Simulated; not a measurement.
A crystal relaxed with r2SCAN has space group Pm-3m (No. 221) and a = 5.169 Å.

| atom | site | x | y | z |
| --- | --- | --- | --- | --- |
| Xx | 3d | 0.5000 | 0.0000 | 0.0000 |
| S | 3c | 0.0000 | 0.5000 | 0.5000 |
| Zn | 1b | 0.5000 | 0.5000 | 0.5000 |
| S | 1a | 0.0000 | 0.0000 | 0.0000 |

With r2SCAN the valence top lies at R and the conduction bottom at Γ, 0.61 eV higher; the smallest vertical gap, at Γ, is 0.86 eV. HSE06 gives an indirect gap of 1.19 eV, from R to Γ; the least direct gap is 1.40 eV at Γ. With PBE the valence top lies at R and the conduction bottom at Γ, 0.12 eV higher; the smallest vertical gap, at Γ, is 0.38 eV. Meshes: r2SCAN 6×6×6, HSE06 4×4×4, PBE 6×6×6.

Problem. Which element is Xx?
A. Cd
B. Mg
C. Hg
D. Sr

Solution. B. Xx is Mg: Mg3ZnS4 as one 8-atom ordering (Pm-3m) on the rocksalt lattice. Around Mg lie 6 S at 2.58 Å; around S lie 4 Mg at 2.58 Å and 2 Zn at 2.58 Å; around Zn lie 6 S at 2.58 Å; around S lie 6 Mg at 2.58 Å.

Values at 0 K without nuclear motion; spin polarisation is off, and the phase may be a hypothetical one.

The meshes of the hybrids are coarse, so their gaps aren't converged to the digits shown.

Time and hardware: 5 timed runs behind this (inputs of 8 atoms) needed 4.5 to 28 s of wall time each (median 9.7 s), on 2 threads of AMD EPYC 7R13 (Zen 3), plus one NVIDIA H100 GPU for one of the runs. The hosts were shared, and the program was a development build.
